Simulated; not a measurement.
Method: DFT PBE, scalar-relativistic, plane waves, PAW. All cells share a 420 eV cutoff and Γ-centred k meshes spaced at most about 0.3 Å⁻¹ (about 0.25 or finer for metals, 2π included). No spin polarisation.

Each guess is relaxed in cell and atoms at zero pressure, on a coarse mesh first where it starts far from rest and then on a converged one. The steps can't lower the symmetry of the start, but it can rise. Energies are static (0 K, no zero-point motion).

Two unrelaxed guesses for Zr2GaTeSe:

A.

```
Zr Ga Te Se
1.0
     4.44774    0.00000    0.00000
    -2.22387    3.85186    0.00000
     0.00000    0.00000    7.57443
Zr Ga Te Se
2 1 1 1
Cartesian
  0.0000 2.5679 1.8301
  2.2239 1.2839 1.8301
  0.0000 0.0000 3.0423
  0.0000 0.0000 6.3778
  0.0000 0.0000 0.7619
```

B.

```
Zr Ga Te Se
1.0
     4.34675    0.00000    0.00000
    -2.17338    3.76440    0.00000
     0.00000    0.00000    7.05615
Zr Ga Te Se
2 1 1 1
Cartesian
  0.0000 2.5096 5.2693
  2.1734 1.2548 1.7928
  0.0000 0.0000 0.0882
  2.1734 1.2548 4.4120
  0.0000 2.5096 2.5500
```

Question: Do they relax into the same structure? If not, which is lower?

Answer: No. B ends lower, by 1.14 eV/atom. A: P6mm at 26.0 Å³/atom → P6mm at 31.3 Å³/atom; B: P3m1 at 23.1 Å³/atom → P3m1 at 26.2 Å³/atom. Counting Se or Te atoms around Ga and Zr (for each partner element, those within 1.25 times its shortest distance or 1.15 times the sum of covalent radii, where it is the nearest in units of that sum or under 1.3; a plus sign parts groups by distance over the sum of covalent radii; the shortest distance is added where it exceeds 1.18 times the sum of covalent radii), the end of A has Zr 3, Ga 1+1 and the end of B has Zr 3, Ga 3 from 4.2 Å. End of A. Conventional cell: a = 4.663 Å, c = 8.315 Å. Around Zr lie 3 Zr at 2.69 Å, 3 Ga at 3.02 Å and 3 Se at 3.05 Å; Ga has 1 Te at 2.58 Å, 1 Se at 2.80 Å and 6 Zr at 3.02 Å; Te has 1 Ga at 2.58 Å and 1 Se at 2.93 Å; Se is surrounded by 1 Ga at 2.80 Å, 1 Te at 2.93 Å and 6 Zr at 3.05 Å. End of B. Conventional cell: a = 3.765 Å, c = 10.656 Å. Zr on its first site has 3 Ga at 2.78 Å and 3 Te at 2.88 Å; around Ga lie 6 Zr at 2.78–2.82 Å; around Te lie 3 Zr at 2.88 Å; around Se lie 3 Zr at 2.68 Å; 1 more site not described.

Ends held by symmetry can be saddle points. Weakly bound directions are ill-defined at this level, which has no dispersion term (P3m1), and this can change margins and order among such cells. Spin–orbit coupling, which can matter for Te, is left out. A magnetic state wasn't ruled out in cells without spin, among them P3m1, P6mm.
